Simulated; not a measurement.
# linear Au chain: how converged is the conductance?, part 2 of 4

Wanted: the settings that a converged conductance needs.

DFT PBE, plane waves, PAW; relaxation of a chain's period (the session's first sound run).

So far. Step 2 (Relaxation of atoms and period): The cell's length comes to 2.581 Å with no moment.

## (3) Transmission between the leads, lattice sites 14, setting base run

This step: DFT PBE, plane waves, PAW; transmission of a junction in a chain.

System of this step: linear Au chain, one atom replaced by S. The cell holds 14 atoms: 13 Au and 1 S. Its edges and angles: a = 7.500 Å, b = 7.500 Å, c = 35.581 Å, α = 90.0°, β = 90.0°, γ = 90.0°. Vacuum lies along a and b. The structure's axis is c.

The base run has 14 atoms, a box of 7.5 Å, 420 eV and a smearing of 0.05 eV. The cell is read as a scatterer between two semi-infinite leads, named by two sites one period apart, and the states in its potential are matched to the leads' at each energy.

Contents of input.yaml:

```yaml
crystal:
  lattice:
    - [7.5, 0.0, 0.0]
    - [0.0, 7.5, 0.0]
    - [0.0, 0.0, 35.5810579886]
  atoms:
    - { symbol: Au, position: [0.5, 0.5, 0.0] }
    - { symbol: Au, position: [0.5, 0.5, 0.07254875] }
    - { symbol: Au, position: [0.5, 0.5, 0.1450975] }
    - { symbol: Au, position: [0.5, 0.5, 0.21764625] }
    - { symbol: Au, position: [0.5, 0.5, 0.290195] }
    - { symbol: Au, position: [0.5, 0.5, 0.362743751] }
    - { symbol: Au, position: [0.5, 0.5, 0.435292501] }
    - { symbol: S, position: [0.5, 0.5, 0.5] }
    - { symbol: Au, position: [0.5, 0.5, 0.564707499] }
    - { symbol: Au, position: [0.5, 0.5, 0.637256249] }
    - { symbol: Au, position: [0.5, 0.5, 0.709805] }
    - { symbol: Au, position: [0.5, 0.5, 0.78235375] }
    - { symbol: Au, position: [0.5, 0.5, 0.8549025] }
    - { symbol: Au, position: [0.5, 0.5, 0.92745125] }
kpoints:
  mp_grid: { grid: [1, 1, 4] }
scf:
  occupations: { method: fermi_dirac, width: 0.05 }
hamiltonian:
  xc: pbe
output:
  transmission:
    e_range: [-2, 2]
    de: 0.035
    kmesh: [1, 1]
    reduced_basis: true
    leads: [[13, 0]]
  write_potential: true
  write_density: true
  volumetric_format: npy
```

On the command line:

```sh
$ dft run input.yaml --threads 4 --pin off --max-ram 8192MiB --backend cpu --events-out ev --progress --plain --runs-dir out
```

Numbers of over 12 decimals in the logs are rounded to 6 here.

Log:

```text
[...]
Crystal: 14 atoms, lattice volume = 2001.435 Å³
Basis set: ecut = 420 eV, 39159 PW (Γ)
Bands: 152, of which v1, the nominal top of the filled ones, is band 127 counted from 1 (126 counted from 0)
Symmetry: 16 space group operations
[...]
k-points: 3 of 4
[...]
SCF iter   1: F=—  HF=-171824.046379 eV  |F-HF|=—  |Δ(HF+E_count)|=         —  Δρ=6.91e-3  dr2=8.35e0  ethr=1.77e-3  ⟨swp⟩=8.3  Hψ=2042  notcnv=0  defer=2
[...]
SCF iter  17: F=-171823.911878 eV  HF=-171823.911878 eV  |F-HF|=1.15e-8  |Δ(HF+E_count)|=   4.07e-9  Δρ=4.99e-7  dr2=1.34e-8  ethr=3.95e-11  ⟨swp⟩=11.7  Hψ=1214  notcnv=0
SCF 1 converged in 17 iterations: F = -171823.911878 eV  dr2 = 1.34e-8
[...]
transmission: 45 of 270 steps passed
transmission: 90 of 270 steps passed
[...]
transmission: 270 of 270 steps passed
WARN: The output density's exchange-correlation potential varies sharply where the density is thin. Do not read a vacuum level from v_tot or v_xc, or from such a field of the output density. On a cell that repeats whose density bears no net charge and no dipole along the vacuum's axis use v_es (v_loc + v_h of the components); under efield.dipole_correction with no amplitude use v_es + v_field, which holds any externa [...]
SCF converged after 17 iterations
Free energy (F): -171823.911878 eV
[...]
Internal energy: -171823.668347 eV  (E = F + TS)
E sigma→0 (E₀):  -171823.790113 eV
Entropy (-TS):   -0.243531 eV (-17.395 meV/atom)
Fermi energy:    -3.467386 eV
[...]
--- Band table (eV) ---
  k-point 0: bands = [... 123 lower, -3.6667, -3.5668, -3.5668, -3.4686, -3.4686, -2.9400, -2.6111, -1.2490, ... 21 higher]
  k-point 1: bands = [... 123 lower, -3.5935, -3.5935, -3.5580, -3.4576, -3.4576, -3.1051, -2.4035, -1.5009, ... 21 higher]
  k-point 2: bands = [... 123 lower, -3.6234, -3.6234, -3.4493, -3.4493, -3.4361, -3.2633, -2.1836, -1.7494, ... 21 higher]
--- Transmission ---
  basis      : 497 plane waves across, 45 finite elements along
  points     : 1, standing for a mesh of 1 x 1
  filling    : by the input's occupations and mesh, since the crystals that have channels conduct as metals do. If one of these is a semiconductor, that mesh has misplaced its level
  energies   : 115 from -2.000000 to 1.990000 eV about the Fermi level, 0.035000 eV apart; the leads are filled to 0.000000 eV, and channels, transmission and decay are at -0.005000 eV
  crystal 0  : Au1, at the sites [13, 0], period 2.5814 Å, over 33.56 Å; its Hamiltonian steps by up to 36.9 meV: too much for a lead, lay more layers or, if its atoms are ordered, name the step of that order
    offset         : up to 0.0000 Å between an atom of the period and one for which it stands
    filled         : 7.1 meV under the level at which it is neutral
    channels       : 3.000000e0 a spin
    conductance    : 2.7524e14 S/m² at 300 K; may be off by some 0.1 % by where its bands' edges are placed, 6.9 % from the distance to neutral
  junction   : crystal 0 to crystal 0, 0.59 to 33.59 Å
    transmission   : 8.624660e-1 a spin
    error estimate : 2.001209e-4 a spin from the reduction of the transverse basis, at the most 2.540635e-3 at -1.055000 eV
    conductance    : 1.1815e14 S/m² at 300 K (1.1844e14 on every other energy)
    error estimate : 0.2 % from the energy spacing and 0.0 % from band edges of the leads and from resonances (wavevectors taken as independent; lower de), 0.0 % from the reduction of the transverse basis, 28.6 % from the steps of its leads' Hamiltonians or their offsets (lay more layers), 2.9 % from the distance to neutral
    resistance     : 4.8308e-3 Ω µm² beyond half of each lead's own
```

It took 59 s on 4 threads of Arm Neoverse V2, shared host; peak memory 3.9 GiB.

Reading the cycles: dr2 is the Hartree energy of the density residual (eV), the measure of convergence; HF is the Harris–Foulkes estimate of the energy, which meets the free energy F at convergence.

This run has no spin polarisation although its electron count is odd.

This step gave:

```
energy at zero smearing                                      : -171823.7901 eV
transmission at the energy nearest the Fermi level, one spin : 0.8625
channels at the energy nearest the Fermi level, one spin     : 3
step of the lead's Hamiltonian                               : 36.9 meV
conductance of the lead as this run defines it               : 1.998 G₀
conductance of the junction                                  : 0.8578 G₀
```

Transmission, one spin against energy, zero at the Fermi level:

energy (eV), transmission, one spin and a bar from the least value:
```
   -2.000       1.43 ########################
   -1.895       1.42 ########################
   -1.790       1.38 #######################
   -1.685       1.32 #####################
   -1.615       1.29 ####################
   -1.510       1.30 #####################
   -1.405       1.57 ############################
   -1.300       0.73 #####
   -1.195       0.74 ######
   -1.090       1.65 ##############################
   -0.985       1.25 ###################
   -0.915       1.17 #################
   -0.810       1.02 #############
   -0.705       1.05 ##############
   -0.600       1.17 #################
   -0.495       1.26 ###################
   -0.425       1.27 ####################
   -0.390       1.27 ####################
   -0.285       1.23 ###################
   -0.215       1.18 ##################
   -0.110       1.12 ################
   -0.005       0.86 #########
    0.100       0.68 ####
    0.205       0.65 ###
    0.310       0.62 ##
    0.415       0.59 ##
    0.485       0.58 #
    0.590       0.56 #
    0.695       0.55 #
    0.800       0.54 
    0.905       0.53 
    1.010       0.53 
    1.115       0.53 
    1.185       0.53 
    1.290       0.53 
    1.395       0.53 
    1.500       0.53 
    1.605       0.53 
    1.710       0.53 
    1.815       0.53 
    1.885       0.53
```

The open channels of the lead, one spin by energy, zero at the Fermi level:

energy (eV), open channels of the lead, one spin and a bar from the least value:
```
    -2.00       3.00 ############
    -1.90       3.00 ############
    -1.79       3.00 ############
    -1.69       3.00 ############
    -1.58       3.00 ############
    -1.48       3.00 ############
    -1.37       5.00 ########################
    -1.23       5.00 ########################
    -1.12       5.00 ########################
    -1.02       6.00 ##############################
    -0.92       6.00 ##############################
    -0.81       4.00 ##################
    -0.70       4.00 ##################
    -0.60       4.00 ##################
    -0.49       4.00 ##################
    -0.39       4.00 ##################
    -0.28       4.00 ##################
    -0.18       4.00 ##################
    -0.07       3.00 ############
    -0.01       3.00 ############
     0.07       1.00 
     0.17       1.00 
     0.28       1.00 
     0.38       1.00 
     0.48       1.00 
     0.59       1.00 
     0.69       1.00 
     0.80       1.00 
     0.91       1.00 
     1.01       1.00 
     1.11       1.00 
     1.22       1.00 
     1.36       1.00 
     1.47       1.00 
     1.57       1.00 
     1.68       1.00 
     1.78       1.00 
     1.89       1.00 
     1.99       1.00
```

By hand: the program gives 1.1815 × 10^14 S/m² over the cell's cross-section of 56.25 Å² = 5.625 × 10^-19 m², so one cell conducts 6.646 × 10^-5 S. Divided by G0 = 2e²/h = 7.748 × 10^-5 S this is 0.858 G0, a resistance of 15.0 kΩ.

The conductance is 0.858 G₀, with 3 channels a spin open in the lead. The lead alone conducts 2.00 G₀, not 3, since a band edge lies within the thermal window. The lead's Hamiltonian steps by 36.9 meV, which the program calls too much for a lead. The largest term of the program's error estimate is 29 %.

## (4) Transmission between the leads, lattice sites 8, k-mesh 1×1×6

System of this step: linear Au chain, one atom replaced by S. The cell holds 8 atoms: 7 Au and 1 S. Cell: a = 7.500 Å, b = 7.500 Å, c = 20.093 Å, α = 90.0°, β = 90.0°, γ = 90.0°. Vacuum lies along a and b. The structure's axis is c.

From the base run, the number of lead atoms is changed: the potential has to level off between the scatterer and its image for the ends to act as leads. Against the base run, the mesh along the wire has 6 points against 4.

Contents of input.yaml:

```yaml
crystal:
  lattice:
    - [7.5, 0.0, 0.0]
    - [0.0, 7.5, 0.0]
    - [0.0, 0.0, 20.0928902792]
  atoms:
    - { symbol: Au, position: [0.5, 0.5, 0.0] }
    - { symbol: Au, position: [0.5, 0.5, 0.128471377] }
    - { symbol: Au, position: [0.5, 0.5, 0.256942754] }
    - { symbol: Au, position: [0.5, 0.5, 0.385414131] }
    - { symbol: S, position: [0.5, 0.5, 0.5] }
    - { symbol: Au, position: [0.5, 0.5, 0.614585869] }
    - { symbol: Au, position: [0.5, 0.5, 0.743057246] }
    - { symbol: Au, position: [0.5, 0.5, 0.871528623] }
kpoints:
  mp_grid: { grid: [1, 1, 6] }
scf:
  occupations: { method: fermi_dirac, width: 0.05 }
hamiltonian:
  xc: pbe
output:
  transmission:
    e_range: [-2, 2]
    de: 0.035
    kmesh: [1, 1]
    reduced_basis: true
    leads: [[7, 0]]
  write_potential: true
  write_density: true
  volumetric_format: npy
```

Log:

```text
[...]
Crystal: 8 atoms, lattice volume = 1130.225 Å³
Basis set: ecut = 420 eV, 22099 PW (Γ)
Bands: 84, of which v1, the nominal top of the filled ones, is band 70 counted from 1 (69 counted from 0)
Symmetry: 16 space group operations
[...]
k-points: 4 of 6
[...]
SCF iter   1: F=—  HF=-92936.783850 eV  |F-HF|=—  |Δ(HF+E_count)|=         —  Δρ=4.43e-3  dr2=8.83e-1  ethr=1.77e-3  ⟨swp⟩=7.0  Hψ=1415  notcnv=0  defer=2
[...]
SCF iter  14: F=-92936.743627 eV  HF=-92936.743627 eV  |F-HF|=2.58e-8  |Δ(HF+E_count)|=   8.28e-9  Δρ=1.15e-6  dr2=2.53e-8  ethr=7.19e-11  ⟨swp⟩=12.2  Hψ=1188  notcnv=0
SCF 1 converged in 14 iterations: F = -92936.743627 eV  dr2 = 2.53e-8
[...]
transmission: 26 of 156 steps passed
transmission: 52 of 156 steps passed
[...]
transmission: 156 of 156 steps passed
[...]
SCF converged after 14 iterations
Free energy (F): -92936.743627 eV
[...]
Internal energy: -92936.585095 eV  (E = F + TS)
E sigma→0 (E₀):  -92936.664361 eV
Entropy (-TS):   -0.158532 eV (-19.816 meV/atom)
Fermi energy:    -3.453586 eV
[...]
--- Band table (eV) ---
  k-point 0: bands = [... 66 lower, -3.7762, -3.7762, -3.4966, -3.4966, -3.1835, -2.6236, 0.0188, 0.9657, ... 10 higher]
  k-point 1: bands = [... 66 lower, -3.8202, -3.8202, -3.4733, -3.4733, -3.3280, -2.4115, -0.2133, 0.9255, ... 10 higher]
  k-point 2: bands = [... 66 lower, -3.9072, -3.8216, -3.5390, -3.4375, -3.4375, -2.0325, -0.6456, 0.8745, ... 10 higher]
  k-point 3: bands = [... 66 lower, -3.8639, -3.8010, -3.6652, -3.4228, -3.4228, -1.7956, -0.9063, 0.8553, ... 10 higher]
--- Transmission ---
  basis      : 497 plane waves across, 26 finite elements along
  points     : 1, standing for a mesh of 1 x 1
[...]
filled         : 12.6 meV under the level at which it is neutral
    channels       : 3.000000e0 a spin
[...]
junction   : crystal 0 to crystal 0, 0.59 to 18.10 Å
    transmission   : 1.184758e0 a spin
[...]
conductance    : 1.3438e14 S/m² at 300 K (1.3569e14 on every other energy)
[...]
resistance     : 4.1100e-3 Ω µm² beyond half of each lead's own
```

The job ended after 32 s (4 threads; peak memory 1.9 GiB; 2 min of CPU time).

The run finished; it serves as a test, and its numbers are not taken as the result.

## (5) The open system, lattice sites 10, k-mesh 1×1×5

System of this step: linear Au chain, one atom replaced by S. The cell holds 10 atoms: 9 Au and 1 S. Cell: a = 7.500 Å, b = 7.500 Å, c = 25.256 Å, α = 90.0°, β = 90.0°, γ = 90.0°. Vacuum lies along a and b. The structure's axis is c.

From the base run, the number of lead atoms is changed: the potential has to level off between the scatterer and its image for the ends to act as leads. Against the base run, the mesh along the wire has 5 points against 4.

Contents of input.yaml:

```yaml
crystal:
  lattice:
    - [7.5, 0.0, 0.0]
    - [0.0, 7.5, 0.0]
    - [0.0, 0.0, 25.255612849]
  atoms:
    - { symbol: Au, position: [0.5, 0.5, 0.0] }
    - { symbol: Au, position: [0.5, 0.5, 0.10220941] }
    - { symbol: Au, position: [0.5, 0.5, 0.20441882] }
    - { symbol: Au, position: [0.5, 0.5, 0.30662823] }
    - { symbol: Au, position: [0.5, 0.5, 0.408837639] }
    - { symbol: S, position: [0.5, 0.5, 0.5] }
    - { symbol: Au, position: [0.5, 0.5, 0.591162361] }
    - { symbol: Au, position: [0.5, 0.5, 0.69337177] }
    - { symbol: Au, position: [0.5, 0.5, 0.79558118] }
    - { symbol: Au, position: [0.5, 0.5, 0.89779059] }
kpoints:
  mp_grid: { grid: [1, 1, 5] }
scf:
  occupations: { method: fermi_dirac, width: 0.05 }
hamiltonian:
  xc: pbe
output:
  transmission:
    e_range: [-2, 2]
    de: 0.035
    kmesh: [1, 1]
    reduced_basis: true
    leads: [[9, 0]]
  write_potential: true
  write_density: true
  volumetric_format: npy
```

Log:

```text
[...]
Crystal: 10 atoms, lattice volume = 1420.628 Å³
Basis set: ecut = 420 eV, 27813 PW (Γ)
Bands: 107, of which v1, the nominal top of the filled ones, is band 89 counted from 1 (88 counted from 0)
Symmetry: 16 space group operations
[...]
k-points: 3 of 5
[...]
basis      : 497 plane waves across, 32 finite elements along
  points     : 1, standing for a mesh of 1 x 1
[...]
filled         : 11.4 meV under the level at which it is neutral
    channels       : 3.000000e0 a spin
[...]
junction   : crystal 0 to crystal 0, 0.59 to 23.27 Å
    transmission   : 1.102927e0 a spin
[...]
conductance    : 1.3044e14 S/m² at 300 K (1.3122e14 on every other energy)
[...]
resistance     : 4.2266e-3 Ω µm² beyond half of each lead's own
[key lines of the parts left out:]
SCF converged after 15 iterations
Free energy (F): -119232.469980 eV
Fermi energy:    -3.464729 eV
```

The job ended after 39 s (4 threads; peak memory 2.2 GiB; 2.4 min of CPU time).

Side by side:

```tsv
quantity	unsound run	this run	difference
transmission at the energy nearest the Fermi level, one spin	1.1848	1.1029	0.0818
step of the lead's Hamiltonian (meV)	131.7	22.8	109
conductance of the lead as this run defines it (G₀)	2.1792	2.1107	0.0685
conductance of the junction (G₀)	0.97558	0.94698	0.0286
```

The two runs differ clearly in the step of the lead's Hamiltonian: 132 meV against 22.8 meV.

The conductance is 0.947 G₀, with 3 channels a spin open in the lead; the transmission at the nearest energy alone would give 1.10 G₀, so T(E) varies within the thermal window. The conductance lies +10.4 % from that of the first transmission run. The lead's Hamiltonian steps by 22.8 meV, which the program lets pass, though it counts in the error estimate. The largest term of the program's error estimate is 26 %.

## (6) Transmission between the leads, lattice sites 22, k-mesh 1×1×3

System of this step: linear Au chain, one atom replaced by S. The cell holds 22 atoms: 21 Au and 1 S. Its edges and angles: a = 7.500 Å, b = 7.500 Å, c = 56.232 Å, α = 90.0°, β = 90.0°, γ = 90.0°. Vacuum lies along a and b. The structure's axis is c.

From the base run, the number of lead atoms is changed: the potential has to level off between the scatterer and its image for the ends to act as leads. Against the base run, the mesh along the wire has 3 points against 4.

Contents of input.yaml:

```yaml
crystal:
  lattice:
    - [7.5, 0.0, 0.0]
    - [0.0, 7.5, 0.0]
    - [0.0, 0.0, 56.2319482678]
  atoms:
    - { symbol: Au, position: [0.5, 0.5, 0.0] }
    - { symbol: Au, position: [0.5, 0.5, 0.045905599] }
    - { symbol: Au, position: [0.5, 0.5, 0.091811199] }
    - { symbol: Au, position: [0.5, 0.5, 0.137716798] }
    - { symbol: Au, position: [0.5, 0.5, 0.183622397] }
    - { symbol: Au, position: [0.5, 0.5, 0.229527996] }
    - { symbol: Au, position: [0.5, 0.5, 0.275433596] }
    - { symbol: Au, position: [0.5, 0.5, 0.321339195] }
    - { symbol: Au, position: [0.5, 0.5, 0.367244794] }
    - { symbol: Au, position: [0.5, 0.5, 0.413150394] }
    - { symbol: Au, position: [0.5, 0.5, 0.459055993] }
    - { symbol: S, position: [0.5, 0.5, 0.5] }
    - { symbol: Au, position: [0.5, 0.5, 0.540944007] }
    - { symbol: Au, position: [0.5, 0.5, 0.586849606] }
    - { symbol: Au, position: [0.5, 0.5, 0.632755206] }
    - { symbol: Au, position: [0.5, 0.5, 0.678660805] }
    - { symbol: Au, position: [0.5, 0.5, 0.724566404] }
    - { symbol: Au, position: [0.5, 0.5, 0.770472004] }
    - { symbol: Au, position: [0.5, 0.5, 0.816377603] }
    - { symbol: Au, position: [0.5, 0.5, 0.862283202] }
    - { symbol: Au, position: [0.5, 0.5, 0.908188801] }
    - { symbol: Au, position: [0.5, 0.5, 0.954094401] }
kpoints:
  mp_grid: { grid: [1, 1, 3] }
scf:
  occupations: { method: fermi_dirac, width: 0.05 }
hamiltonian:
  xc: pbe
output:
  transmission:
    e_range: [-2, 2]
    de: 0.035
    kmesh: [1, 1]
    reduced_basis: true
    leads: [[21, 0]]
  write_potential: true
  write_density: true
  volumetric_format: npy
```

Log:

```text
[...]
Crystal: 22 atoms, lattice volume = 3163.047 Å³
Basis set: ecut = 420 eV, 61859 PW (Γ)
Bands: 243, of which v1, the nominal top of the filled ones, is band 203 counted from 1 (202 counted from 0)
Symmetry: 16 space group operations
[...]
k-points: 2 of 3
[...]
basis      : 497 plane waves across, 71 finite elements along
  points     : 1, standing for a mesh of 1 x 1
[...]
filled         : 21.0 meV over the level at which it is neutral
    channels       : 1.000000e0 a spin
[...]
junction   : crystal 0 to crystal 0, 0.59 to 54.24 Å
    transmission   : 7.362817e-1 a spin
[...]
conductance    : 1.0909e14 S/m² at 300 K (1.0916e14 on every other energy)
[...]
resistance     : 4.3335e-3 Ω µm² beyond half of each lead's own
[key lines of the parts left out:]
SCF converged after 16 iterations
Free energy (F): -277006.777801 eV
Fermi energy:    -3.460015 eV
```

Run time: 1.8 min. Hardware: 4 threads; peak memory 6.2 GiB.

Table of transmission, one spin by energy, zero at the Fermi level:

```tsv
energy (eV)	transmission, one spin
-2.00	1.35
-1.90	1.38
-1.82	1.40
-1.79	1.39
-1.69	1.32
-1.58	1.28
-1.48	1.39
-1.41	1.65
-1.37	1.60
-1.23	0.774
-1.12	1.06
-1.09	1.69
-1.02	1.21
-0.92	1.08
-0.81	1.07
-0.70	1.04
-0.60	1.11
-0.49	1.31
-0.46	1.32
-0.39	1.27
-0.28	1.16
-0.18	1.23
-0.14	1.28
-0.07	1.15
-0.01	0.736
0.07	0.703
0.17	0.644
0.28	0.598
0.38	0.571
0.48	0.558
0.59	0.553
0.69	0.550
0.80	0.547
0.91	0.543
1.01	0.540
1.11	0.537
1.22	0.535
1.36	0.533
1.47	0.532
1.57	0.531
1.68	0.530
1.78	0.528
1.89	0.526
1.99	0.523
```

The conductance is 0.792 G₀, with 1 channel a spin open in the lead. The conductance lies -7.7 % from that of the first transmission run. The lead's Hamiltonian steps by 18.4 meV, which the program lets pass, though it counts in the error estimate. The largest term of the program's error estimate is 12 %.

[end of part 2 of 4]

[Logs are printed without paths, hosts, clocks, repeated set-up lines and the standing remarks that a program may print on its own settings, such as how far it seeks lower states.]

[Hosts, paths, dates, database ids (printed as entryN), source tags and the programs' standing remarks are cut or masked in the printed files.]
